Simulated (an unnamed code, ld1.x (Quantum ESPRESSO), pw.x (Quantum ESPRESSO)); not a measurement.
# From atom to crystal: RRKJ potential for B

ld1.x (Quantum ESPRESSO) 7.5 input, shortened:

```
&input
   title='B', zed=5., rel=1, dft='PBE', iswitch=3,
   config='[He] 2s2 2p1 3d-2'
 /
 &inputp
   pseudotype=2, tm=.false., rho0=0.001, lloc=0,
   nlcc=.false.
 /
3
2P  2  1   1.00   0.00  1.95  1.95  0.0
3D  3  2  -2.00   0.05  1.95  1.95  0.0
2S  1  0   2.00   0.00  1.25  1.25  0.0
 &test
   configts(1)='2s2 2p1'
 /
```

Crystal test: sc B in pw.x 7.5, no spin, 17³ k-points, Fermi–Dirac smearing 0.01 Ry, cutoffs 70/280 Ry. The reference is all-electron LAPW (unnamed code) with the same functional, mesh and smearing; V0 and B0 come from Birch–Murnaghan fits to the pressures at five volumes. Errors are pseudo minus all-electron; Δ is the rms difference of the E(V) curves that follow from these fits, minima aligned, over ±6 % about the mean V0. Mesh and smearing are coarse, so the numbers serve the comparison and aren't converged zero-temperature values; the lattice is a test structure that the element need not adopt.

```tsv
V (Å³/atom)	P all-electron (GPa)	P pseudo (GPa)
6.385	12.58	9.52
6.553	5.67	2.94
6.721	-0.49	-2.92
6.889	-5.97	-8.14
7.057	-10.85	-12.79
```

All-electron: a0 = 1.886 Å (V0 = 6.71 Å³/atom), B0 = 233.9 GPa.

Pseudopotential: mean pressure error (GPa): -2.47; a0 (Å): 1.879; a0 error (%): -0.36; B0 error (%): -1.0; Δ (meV/atom): 3.7. The largest radius (1.95 bohr) exceeds half the bond length (1.78 bohr), so the spheres overlap, which is one possible source of error among others.

Q: At the middle volume, how do free energy and pressure move when the wave cutoff is lowered (ecutrho kept at four times it)?

A:

```json
{"cutoff (Ry)": "32", "shift of F (meV/atom)": "+20.2", "shift of P (GPa)": "-0.05"}
{"cutoff (Ry)": "42", "shift of F (meV/atom)": "+16.5", "shift of P (GPa)": "-0.23"}
{"cutoff (Ry)": "56", "shift of F (meV/atom)": "+5.5", "shift of P (GPa)": "-0.39"}
```

The run at the middle volume (165 k-points, 6 iterations) took about 3.2 s on one core of a shared host (Neoverse-V1, 32 threads, 247 GiB, load 14).
